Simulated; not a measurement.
All numbers below come from DFT PBE, scalar-relativistic, plane waves, PAW. All cells share a 420 eV cutoff and Γ-centred k meshes spaced at most about 0.3 Å⁻¹ (about 0.25 or finer for metals, 2π included). No spin polarisation.

Temperature and zero-point effects are left out.

Question: Order these relaxed structures of Ge2N by energy, lowest first, with the energy over the lowest of them.
A.

```
Ge N
1.0
    -2.10857    2.10857    2.70170
     2.10857   -2.10857    2.70170
     2.10857    2.10857   -2.70170
Ge N
2 1
Direct
  0.00000 0.50000 0.50000
  0.50000 0.00000 0.50000
  0.50000 0.50000 0.00000
```

B.

```
Ge N
1.0
    -2.39575    2.39575    3.74723
     2.39575   -2.39575    3.74723
     2.39575    2.39575   -3.74723
Ge N
4 2
Direct
  0.27386 0.27386 0.00000
  0.02386 0.52385 0.50000
  0.47614 0.97615 0.50000
  0.72615 0.72615 0.00000
  0.00000 0.00000 0.00000
  0.75000 0.25000 0.50000
```

C.

```
Ge N
1.0
     1.50093    0.86656    6.25778
    -1.50093    0.86656    6.25778
     0.00000   -1.73312    6.25778
Ge N
2 1
Cartesian
  0.0000 0.0000 4.7578
  0.0000 0.0000 8.4676
  0.0000 0.0000 18.0642
```

Answer: C (0 meV/atom), B (185 meV/atom), A (513 meV/atom). Forms: C R3m; B I4_1/amd; A I4/mmm. Counting N atoms around Ge (those within 1.25 times the shortest such distance or 1.15 times the sum of covalent radii; a plus sign parts nearer from farther groups; the shortest distance is added where it is long for a bond; a slash parts the counts of unlike sites): C has Ge 3/3+3 from 3.4 Å; B has Ge 1+2; A has Ge 2. All come from invented guesses. Even the lowest of the cells shown lies +0.43 eV/atom against the elements.

No dispersion correction is applied, so the spacing and binding between layers, chains or molecules are poorly described (R3m), and this can change margins and order among such cells. In R3m, I4/mmm an odd number of electrons in the primitive cell allows no gap without spin; a larger cell or a magnetic state could open one. Cells relaxed within their symmetry can be saddle points. Some candidate types were left out of the draw beforehand, so a known form may be missing.
